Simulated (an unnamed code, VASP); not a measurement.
**Two plane-wave programs on LuH3**

```
Lu H
1.0
     3.22025    0.00000    0.00000
     0.00000    3.22025    0.00000
     0.00000    0.00000    3.22025
Lu H
1 3
Direct
  0.00000 0.00000 0.00000
  0.00000 0.50000 0.50000
  0.50000 0.00000 0.50000
  0.50000 0.50000 0.00000
```

Change from the starting cell: species swapped into the SnPd3 type (P4/mmm, No. 123).

Alike in both runs: functional PBE; k mesh 12 × 12 × 12; occupations gaussian, width 0.02 eV; no spin polarisation.

The unnamed code relaxed the structure, and its values are those at the end. VASP's run is a single point on that final structure, the one shown.

```csv
,VASP,unnamed code
version,VASP 6.6.1,unnamed code
potentials or method,"VASP PAW PBE potentials, release 64 (Lu, H)","scalar-relativistic, plane waves, PAW"
plane-wave cutoff (eV),520,420
valence electrons in the cell,28,28
```

The unnamed code gave:

- gap on the k mesh at the Fermi level (eV): none
- pressure (GPa): 0.0

Q: Estimate VASP's values.

A: gap on the k mesh at the Fermi level (eV): none; pressure (GPa): 0.3.

A gap of «none» marks a metal or a gap that the smearing closes.

The runs have no spin-orbit coupling, so splittings on Lu are missing.

How long it took:

|  | unnamed code | VASP |
| --- | --- | --- |
| wall time | 4.2 s | not given |
| run on | 1 thread | 1 core |
| processor | Intel Xeon 6975P-C (Granite Rapids) | Intel Xeon Platinum 8488C (Sapphire Rapids) |
| launch command | `dft run input.yaml --threads 1 --pin off --max-ram 2048MiB --backend cpu --events-out ev --progress --plain --runs-dir out` | `mpirun -np 1 vasp_std > vasp.out` |

Each time is that of a single run on a host shared with other jobs, which can slow it. The unnamed code's time covers its whole relaxation, of 2 steps. The unnamed code was a development build. These times show the scale of the cost.
